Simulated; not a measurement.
All numbers below come from DFT PBE, scalar-relativistic, plane waves, PAW. All cells share a 420 eV cutoff and Γ-centred k meshes spaced about 0.3 Å⁻¹ or finer (0.25 for metals, 2π included). No spin polarisation.

These are static total energies at zero pressure.

Two relaxed structures of Ge4N3:

A.

Space group I-42m (No. 121). a = 5.117 Å, b = 5.117 Å, c = 8.719 Å, α = 90.00°, β = 90.00°, γ = 90.00°
| atom | site | symmetry | x | y | z |
| --- | --- | --- | --- | --- | --- |
| Ge | 8i | ..m | 0.7237 | 0.7237 | 0.3818 |
| N | 2a | -42m | 0.0000 | 0.0000 | 0.0000 |
| N | 4c | 222. | 0.5000 | 0.0000 | 0.0000 |

B.

Space group R3m:H (No. 160). a = 3.077 Å, b = 3.077 Å, c = 41.684 Å, α = 90.00°, β = 90.00°, γ = 120.00°
| atom | site | symmetry | x | y | z |
| --- | --- | --- | --- | --- | --- |
| Ge | 3a | 3m | 0.0000 | 0.0000 | 0.2854 |
| Ge | 3a | 3m | 0.6667 | 0.3333 | 0.2151 |
| Ge | 3a | 3m | 0.6667 | 0.3333 | 0.0595 |
| Ge | 3a | 3m | 0.0000 | 0.0000 | 0.1300 |
| N | 3a | 3m | 0.0000 | 0.0000 | 0.2401 |
| N | 3a | 3m | 0.6667 | 0.3333 | 0.1059 |
| N | 3a | 3m | 0.6667 | 0.3333 | 0.3003 |

Question: Which is lower in energy, and by how much?

Answer: B is lower, by 0.33 eV/atom. A has space group I-42m (No. 121), 16.3 Å³/atom and no gap on its mesh; B has space group R3m (No. 160), 16.3 Å³/atom and no gap. Counting N atoms around Ge (those within 1.25 times the shortest such distance or 1.15 times the sum of covalent radii, 1.27 where that leaves under three; a slash parts the counts of unlike sites), A has Ge 3 and B has Ge 1/3/4. Even the lower one lies +0.18 eV/atom against the reference forms of the elements (uncorrected), so neither is stable at this level. In A, Ge is surrounded by 1 N at 1.92 Å and 2 N at 2.09 Å; around N on a site of symmetry -42m lie 4 Ge at 1.92 Å and 4 N at 2.56 Å; N on a site of symmetry 222 has 4 Ge at 2.09 Å and 2 N at 2.56 Å. In B, Ge on its first site has 4 N at 1.88–1.89 Å; Ge on its second site is surrounded by 3 N at 2.06 Å; N on its first site has 1 Ge at 1.89 Å and 3 Ge at 2.06 Å; 4 more sites not described. Both come from trial cells of a structure search.

Weakly bound directions are ill-defined at this level, which has no dispersion term (I-42m, R3m), and this can change margins and order among such cells. In I-42m, R3m an odd number of electrons in the primitive cell allows no gap without spin; a larger cell or a magnetic state could open one. Cells relaxed within their symmetry can be saddle points.

Of two of the runs behind this (PBE cell relaxation; inputs of 7 atoms), the shorter took 7.4 min of wall time and the longer 12 min, on one thread of AMD EPYC 7R43 (Zen 3). Launch command: `dft run input.yaml --threads 1 --pin off --max-ram 2560MiB --backend cpu --events-out ev --progress --plain --runs-dir out`. The hosts were shared, and the program was a development build.
